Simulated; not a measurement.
# Hf/AlN/Hf: conductance against the thickness of the layer, part 3 of 6

Aim: the conductance of Hf/AlN/Hf junctions as the barrier thickens. Both electrodes are Hf hcp(0001); the barrier is AlN zinc blende(111) (whole bilayers). In the first transport cell, after relaxation, the nearest pair of electrode and barrier is Hf–N at 2.10 Å, along the normal, at the lower face and Hf–Al at 3.26 Å, at a slant, at the upper one. All share a net of side 3.156 Å, which strains the lower electrode by -1.4 % and the barrier by +1.4 %, against typed lattice constants near PBE's. The first steps treat the bulk electrodes alone.

PBE DFT, plane waves, PAW files (the session's first sound run).

So far. Step 3 (Relaxation): The largest force component on a free atom ends at 0.028 eV/Å. At one or more of this run's solves the program warned of density in the dipole ramp over its bound, where dipole, forces and levels can be off.

## 4. Transmission over a wide range of energy

This step: PBE DFT, plane waves, PAW files; ballistic transmission by layer matching between semi-infinite leads.

System of this step: Hf/AlN/Hf. The cell holds 28 atoms: 22 Hf, 3 N and 3 Al. Cell: a = 3.156 Å, b = 3.156 Å, c = 75.837 Å, α = 90.0°, β = 90.0°, γ = 120.0°. Regions: left electrode, 11 atoms (11 Hf); barrier, 6 atoms (3 N and 3 Al); right electrode, 11 atoms (11 Hf). Vacuum lies along c.

The relaxed core is set between ideal electrode layers (this cell holds 6 atomic planes between the electrodes; where that differs from the relaxed slab, whole periods were copied in or cut out without a new relaxation), which the solver continues as semi-infinite leads. A wide energy window on a coarse mesh (12×12) shows where the Fermi level lies against the barrier's bands; the projected density of states shows how far the metals' states reach in.

input.yaml

```yaml
crystal:
  lattice:
    - [3.156, 0.0, 0.0]
    - [-1.578, 2.7331761743, 0.0]
    - [0.0, 0.0, 75.8372588327]
  atoms:
    - { symbol: Hf, position: [0.33333333, 0.66666667, 0.0923029143] }
    - { symbol: Hf, position: [0.0, 0.0, 0.1261113901] }
    - { symbol: Hf, position: [0.33333333, 0.66666667, 0.1599198659] }
    - { symbol: Hf, position: [0.0, 0.0, 0.1937283417] }
    - { symbol: Hf, position: [0.33333333, 0.66666667, 0.2275368175] }
    - { symbol: Hf, position: [0.0, 0.0, 0.2613452933] }
    - { symbol: Hf, position: [0.33333333, 0.66666667, 0.2951537691] }
    - { symbol: Hf, position: [0.0, 0.0, 0.3289622449] }
    - { symbol: Hf, position: [0.33333333, 0.66666667, 0.3627707207] }
    - { symbol: Hf, position: [0.0, 0.0, 0.3965791965] }
    - { symbol: Hf, position: [0.33333333, 0.66666667, 0.4320807645] }
    - { symbol: "N", position: [0.33333333, 0.66666667, 0.459727695] }
    - { symbol: Al, position: [0.66666667, 0.33333333, 0.4677184055] }
    - { symbol: "N", position: [0.66666667, 0.33333333, 0.4927738876] }
    - { symbol: Al, position: [0.0, 0.0, 0.5011471637] }
    - { symbol: "N", position: [0.0, 0.0, 0.5262049755] }
    - { symbol: Al, position: [0.33333333, 0.66666667, 0.5352583389] }
    - { symbol: Hf, position: [0.66666667, 0.33333333, 0.5709538744] }
    - { symbol: Hf, position: [0.33333333, 0.66666667, 0.6034208035] }
    - { symbol: Hf, position: [0.66666667, 0.33333333, 0.6372292793] }
    - { symbol: Hf, position: [0.33333333, 0.66666667, 0.6710377551] }
    - { symbol: Hf, position: [0.66666667, 0.33333333, 0.7048462309] }
    - { symbol: Hf, position: [0.33333333, 0.66666667, 0.7386547067] }
    - { symbol: Hf, position: [0.66666667, 0.33333333, 0.7724631825] }
    - { symbol: Hf, position: [0.33333333, 0.66666667, 0.8062716583] }
    - { symbol: Hf, position: [0.66666667, 0.33333333, 0.8400801341] }
    - { symbol: Hf, position: [0.33333333, 0.66666667, 0.8738886099] }
    - { symbol: Hf, position: [0.66666667, 0.33333333, 0.9076970857] }
kpoints:
  mp_grid: { grid: [12, 12, 1] }
scf:
  occupations: { method: fermi_dirac, width: 0.1 }
  max_iter: 150
hamiltonian:
  xc: pbe
output:
  transmission:
    kmesh: [12, 12]
    e_range: [-3, 3]
    de: 0.1
    leads: [[4, 6], [22, 24]]
  dos: { projected: true, e_range: [-6, 5], de: 0.05 }
  write_potential: true
  write_density: true
  volumetric_format: npy
  elf: true
```

Run with:

```console
> dft run input.yaml --threads 4 --pin off --max-ram 12288MiB --backend cpu --events-out ev --progress --plain --runs-dir out
```

Numbers of over 12 decimals in the logs are rounded to 6 here.

The program printed:

```text
[...]
Crystal: 28 atoms, lattice volume = 654.165 Å³
Basis set: ecut = 420 eV, 12625 PW (Γ)
Bands: 358, of which v1, the nominal top of the filled ones, is band 298 counted from 1 (297 counted from 0)
Symmetry: 6 space group operations
[...]
k-points: 19 of 144 (time reversal used)
[...]
SCF iter   1: F=—  HF=-348640.938279 eV  |F-HF|=—  |Δ(HF+E_count)|=         —  Δρ=1.57e-2  dr2=8.06e2  ethr=1.77e-3  ⟨swp⟩=5.9  Hψ=22880  notcnv=0  defer=201
[...]
SCF iter  11: F=-348639.606207 eV  HF=-348639.606207 eV  |F-HF|=4.66e-9  |Δ(HF+E_count)|=   1.99e-8  Δρ=1.03e-6  dr2=1.70e-8  ethr=1.68e-11  ⟨swp⟩=13.6  Hψ=24496  notcnv=0
SCF 1 converged in 11 iterations: F = -348639.606207 eV  dr2 = 1.70e-8
[...]
transmission: 130 of 1292 steps passed
transmission: 262 of 1292 steps passed
[...]
transmission: 1292 of 1292 steps passed
WARN: The output density's exchange-correlation potential varies sharply where the density is thin. Do not read a vacuum level from v_tot or v_xc, or from such a field of the output density. On a cell that repeats whose density bears no net charge and no dipole along the vacuum's axis use v_es (v_loc + v_h of the components); under efield.dipole_correction with no amplitude use v_es + v_field, which holds any externa [...]
SCF converged after 11 iterations
Free energy (F): -348639.606207 eV
[...]
Internal energy: -348638.858335 eV  (E = F + TS)
E sigma→0 (E₀):  -348639.232271 eV
Entropy (-TS):   -0.747873 eV (-26.710 meV/atom)
Fermi energy:    15.202280 eV
[...]
--- Band table (eV; the first three rows and the last of 19) ---
  k-point 0: bands = [... 294 lower, 16.1145, 16.2227, 16.3128, 16.3128, 16.3174, 16.3174, 16.3225, 16.3225, ... 56 higher]
  k-point 1: bands = [... 294 lower, 15.9128, 15.9207, 15.9400, 15.9410, 16.0063, 16.0862, 16.1010, 16.1142, ... 56 higher]
  k-point 2: bands = [... 294 lower, 15.3412, 15.4556, 15.4693, 15.5261, 15.5526, 15.5815, 15.7385, 15.7412, ... 56 higher]
  k-point 18: bands = [... 294 lower, 14.2139, 14.3103, 14.8177, 15.0547, 15.0707, 15.0875, 15.0933, 15.0961, ... 56 higher]
--- Transmission ---
  basis      : 73 plane waves across, 68 finite elements along
  points     : 19, standing for a mesh of 12 x 12
  energies   : 61 from -3.000000 to 3.000000 eV about the Fermi level, 0.100000 eV apart; the leads are filled to 0.000000 eV, and channels, transmission and decay are at 0.000000 eV
  crystal 0  : Hf2, at the sites [4, 6], period 5.1279 Å, over 25.64 Å; its Hamiltonian steps by up to 82.9 meV: too much for a lead, lay more layers or, if its atoms are ordered, name the step of that order
    offset         : up to 0.0000 Å between an atom of the period and one for which it stands
    channels       : 5.416667e-1 a spin
    conductance    : none, the energies end too early or step too widely for 300 K: set another output.transmission.e_range or a lower de, or, where they end at an eighth of basis.ecutwfc, a higher one
    slowest decay  : 0.0210 /Å at (0.3333, 0.1667)
[...]
channels       : 5.416667e-1 a spin
[...]
slowest decay  : 0.0243 /Å at (0.3333, 0.1667)
  junction   : crystal 0 to crystal 1, 19.24 to 52.87 Å
    transmission   : 7.490915e-4 a spin
[...]
```

Run time: 8.6 min. Hardware: 4 threads of Arm Neoverse V1, shared host; peak memory 7.2 GiB; 34 min of CPU time.

This step gave:

```
free energy                                         : -348639.6062 eV
Fermi energy                                        : 15.20 eV
level to which the leads are filled                 : 0 eV from the Fermi level
transmission at the Fermi level (a spin, zone mean) : 7.49e-4
channels of the lower lead                          : 0.5417
channels of the upper lead                          : 0.5417
potential step in the lower lead                    : 82.9 meV
potential step in the upper lead                    : 29.2 meV
```

One spin. Table of transmission, zone mean by energy, zero at the Fermi level:

```
energy (eV)  transmission, zone mean
      -3.00                    0.218
      -2.80                    0.181
      -2.60                    0.113
      -2.40                   0.0252
      -2.20                  0.00356
      -2.00                   5.5e-4
      -1.80                   3.4e-4
      -1.60                  0.00110
      -1.30                   0.0156
      -1.10                  0.00571
      -0.90                   0.0115
      -0.70                  0.00436
      -0.50                  0.00440
      -0.30                  0.00255
      -0.10                   8.3e-4
       0.00                   7.5e-4
       0.10                  0.00156
       0.30                  0.00259
       0.50                   0.0190
       0.60                   0.0859
       0.70                   0.0300
       0.90                   0.0152
       1.10                   0.0654
       1.30                   0.0292
       1.50                   0.0404
       1.60                   0.0141
       1.80                   0.0148
       2.00                  0.00264
       2.20                  0.00120
       2.40                   7.8e-4
       2.60                   7.9e-4
       2.80                  0.00670
       3.00                  0.00406
```

One spin. Open channels, zone mean against energy, zero at the Fermi level:

```
energy (eV)  lower lead  upper lead
      -3.00       0.854       0.854
      -2.80       0.812       0.812
      -2.60        0.75        0.75
      -2.40       0.708       0.708
      -2.20       0.562       0.562
      -2.00       0.535       0.535
      -1.80       0.451       0.451
      -1.60       0.576       0.576
      -1.30       0.979       0.979
      -1.10        1.35        1.35
      -0.90        1.56        1.56
      -0.70        1.23        1.23
      -0.50       0.458       0.458
      -0.30       0.458       0.458
      -0.10       0.542       0.542
       0.00       0.542       0.542
       0.10        0.75        0.75
       0.30        1.17        1.17
       0.50        1.34        1.34
       0.70        1.38        1.38
       0.90        1.32        1.32
       1.10        1.12        1.03
       1.30       0.889       0.889
       1.60        1.03        1.03
       1.80        1.16        1.16
       2.00        1.17        1.17
       2.20        1.03        1.03
       2.40       0.993       0.993
       2.60        1.03        1.03
       2.80        1.12        1.08
       3.00        1.13        1.13
```

Transmission over k1 and k2. At 0.0000 eV from the Fermi level.

Values in units of 1e-3, 12 rows by 12 columns:
```
0.0 0.0 0.0 0.0 0.0 0.0 0.0 0.0 4.2 3.0 3.0 4.2
0.0 0.0 0.0 0.0 0.0 0.0 0.0 0.0 0.0 3.0 0.3 3.0
0.8 0.0 0.0 0.0 0.0 0.0 0.0 0.0 0.0 0.8 3.0 3.0
0.0 0.0 0.0 0.0 0.7 0.3 0.7 0.0 0.0 0.0 0.0 4.2
0.0 0.0 0.0 0.0 0.3 5.7 5.7 0.3 0.0 0.0 0.0 0.0
0.0 0.0 0.0 0.0 0.7 5.7 1.2 5.7 0.7 0.0 0.0 0.0
0.0 0.0 0.0 0.0 0.0 0.3 5.7 5.7 0.3 0.0 0.0 0.0
0.0 4.2 0.0 0.0 0.0 0.0 0.7 0.3 0.7 0.0 0.0 0.0
0.8 3.0 3.0 0.8 0.0 0.0 0.0 0.0 0.0 0.0 0.0 0.0
0.0 3.0 0.3 3.0 0.0 0.0 0.0 0.0 0.0 0.0 0.0 0.0
0.0 4.2 3.0 3.0 4.2 0.0 0.0 0.0 0.0 0.0 0.0 0.0
0.0 0.0 0.0 0.8 0.0 0.0 0.0 0.0 0.0 0.8 0.0 0.0
```
Columns: k1 (b1) from -0.5 to 0.417; rows upwards: k2 (b2) from -0.5 to 0.417.

Open channels of the lower lead over k1 and k2. At 0.0000 eV from the Fermi level.

Ten even steps from '_' (0.00) to '@' (2.00):
```
________________@@@@@@@@
__________________@@@@@@
@@________________@@@@@@
________++++++________@@
________++@@@@++________
________++@@@@@@++______
__________++@@@@++______
__@@________++++++______
@@@@@@@@________________
__@@@@@@________________
__@@@@@@@@______________
______@@__________@@____
```
Columns: k1 (b1) from -0.5 to 0.417; rows upwards: k2 (b2) from -0.5 to 0.417.

Projected DOS an atom over height of the atomic layer and energy from the Fermi level. Layers: Hf Hf Hf Hf Hf Hf Hf Hf Hf Hf Hf N Al N Al N Al Hf Hf Hf Hf Hf Hf Hf Hf Hf Hf Hf; projections on atoms miss part of the total, and the computed bands can run out at the top of the range; a column is the mean of 2 neighbouring layers, the last of those left over.

Values in states/eV, 22 rows by 14 columns, each cell a mean:
```
0.51 0.60 0.53 0.53 0.56 0.31 0.22 0.19 0.59 0.56 0.50 0.51 0.58 0.49
0.46 0.42 0.47 0.44 0.53 0.42 0.25 0.17 0.47 0.48 0.43 0.46 0.43 0.47
0.79 0.52 0.52 0.55 0.51 0.50 0.28 0.25 0.42 0.46 0.58 0.52 0.53 0.82
0.97 0.60 0.59 0.60 0.59 0.59 0.24 0.26 0.42 0.55 0.60 0.61 0.60 0.97
0.94 0.64 0.65 0.64 0.61 0.46 0.06 0.05 0.34 0.58 0.64 0.66 0.66 0.96
1.06 0.73 0.68 0.68 0.78 0.37 0.01 0.02 0.42 0.71 0.65 0.65 0.69 1.00
1.04 1.23 1.25 1.23 1.15 0.37 0.03 0.14 1.06 1.48 1.28 1.25 1.25 1.08
1.12 1.27 1.21 1.27 1.36 0.74 0.09 0.05 0.59 1.27 1.22 1.23 1.27 1.12
1.61 1.48 1.56 1.55 1.51 0.90 0.09 0.04 0.91 1.46 1.56 1.57 1.49 1.62
1.48 1.28 1.29 1.28 1.16 0.62 0.05 0.03 0.57 1.05 1.27 1.28 1.27 1.48
1.25 0.67 0.60 0.60 0.80 0.45 0.04 0.07 0.70 0.84 0.66 0.62 0.69 1.26
1.27 1.45 1.46 1.46 1.53 0.51 0.04 0.14 0.76 1.20 1.44 1.43 1.43 1.26
1.28 1.11 1.11 1.10 0.99 0.44 0.03 0.14 0.82 1.25 1.11 1.13 1.12 1.29
0.56 0.71 0.74 0.77 0.72 0.28 0.01 0.04 0.34 0.66 0.75 0.76 0.72 0.56
0.81 0.92 0.89 0.90 0.93 0.61 0.21 0.44 0.38 0.90 0.89 0.88 0.90 0.81
0.78 0.73 0.76 0.74 0.76 0.58 0.77 0.70 0.49 0.78 0.74 0.74 0.72 0.77
0.62 0.72 0.68 0.71 0.66 0.89 0.98 0.71 0.42 0.74 0.70 0.69 0.73 0.63
0.41 0.52 0.55 0.53 0.44 0.82 0.66 0.64 0.30 0.50 0.54 0.55 0.52 0.41
0.26 0.29 0.29 0.30 0.30 0.87 0.62 0.61 0.28 0.28 0.30 0.29 0.29 0.26
0.19 0.22 0.22 0.22 0.22 0.58 0.38 0.39 0.18 0.21 0.22 0.22 0.22 0.19
0.14 0.15 0.15 0.15 0.15 0.49 0.40 0.36 0.18 0.16 0.15 0.15 0.15 0.15
0.11 0.13 0.14 0.13 0.12 0.35 0.24 0.29 0.16 0.12 0.14 0.14 0.14 0.12
```
Columns: height of the atomic layer (Å) from 8.28 to 67.6 (not evenly spaced); rows upwards: energy from the Fermi level (eV) from -6 to 5.

Electrostatic potential energy in the ca plane at fractional y = 0.667, with atoms of Hf and N and Al within 0.2 Å of it. With pseudopotentials it is smooth inside the atoms' cores, unlike the true potential.

Values in eV, 5 rows by 16 columns, each cell a mean:
```
 15   6  13  11   8  16  15  16  12  -1  12  14  14  12  -1  12
 15   9  14  13  11  16  10  13  14   4  13   6   7  13   4  13
 -1  -2  17  17  15  13   2   5  17  15  13 -16 -14  14  15  14
 -7  -8  17  17  16  12   4   4  17  16  13 -18 -17  14  16  15
 12   9  16  15  13  15   5  10  15   9  13  -2   0  14   9  14
```
Columns run along c (16.0 Å, from fractional 0.45 to 0.66 of the cell; values clipped at the 3rd and 97th percentile), rows up along a (3.2 Å). Atoms in or near the plane, at fractional coordinates: N at (0.46, 0.33), Al at (0.54, 0.33), Hf at (0.60, 0.33).

Valence density in the ca plane at fractional y = 0.667, with atoms of Hf and N and Al within 0.2 Å of it. It is the smooth field of the valence electrons, not physical close to the nuclei.

Ten steps, logarithmic in the rise over the least value, from '0' (0 e/Å³) to '9' (27 e/Å³), each cell a mean:
```
11000012321000011000000000112210011211000012
00000012321000010000000000112210011211000012
22110011210001122100111100011110001111000001
67521001110002566412343210000000000100000000
99841011100014899633555310000000000000001000
99851111100014899633555310000000000000001000
77631001110013577422343210000000000100000000
23210011210001233101122100011100001111000001
```
Columns run along c (16.0 Å, from fractional 0.36 to 0.57 of the cell), rows up along a (3.2 Å). Atoms in or near the plane, at fractional coordinates: Hf at (0.36, 0.33), Hf at (0.43, 0.33), N at (0.46, 0.33), Al at (0.54, 0.33).

ELF in the ca plane at fractional y = 0.667, with atoms of Hf and N and Al within 0.2 Å of it. It is the smooth field of the valence electrons, not physical close to the nuclei.

Ten even steps from '0' (0.03) to '9' (0.93), each cell a mean:
```
12232124789731357763122113311342112431133113
11221125789731357763122123311343223431133113
25676312467521256763344211212221221232122123
48888510123210134311488532234225774124333342
68458610000000011000599865675248887325666652
68348610000000010000599865676248888326777752
48888510012210124310588632344226885224433442
25787312466521246753355211112211331132111122
```
Columns run along c (16.0 Å, from fractional 0.45 to 0.66 of the cell), rows up along a (3.2 Å). Atoms in or near the plane, at fractional coordinates: N at (0.46, 0.33), Al at (0.54, 0.33), Hf at (0.60, 0.33).

At the Fermi level the transmission is 7.5e-4, as a zone mean for one spin on this coarse mesh. At the Fermi level the layers of this cell's barrier hold from 0.0071 to 0.093 states an eV and atom. In the worse lead the potential repeats within 83 meV, which the program flags as too much for a lead, so G carries that doubt.

[end of part 3 of 6]

[Logs are printed without paths, hosts, clocks, repeated set-up lines and the standing remarks that a program may print on its own settings, such as how far it seeks lower states.]

[Hosts, paths, dates, database ids (printed as entryN), source tags and the programs' standing remarks are cut or masked in the printed files.]
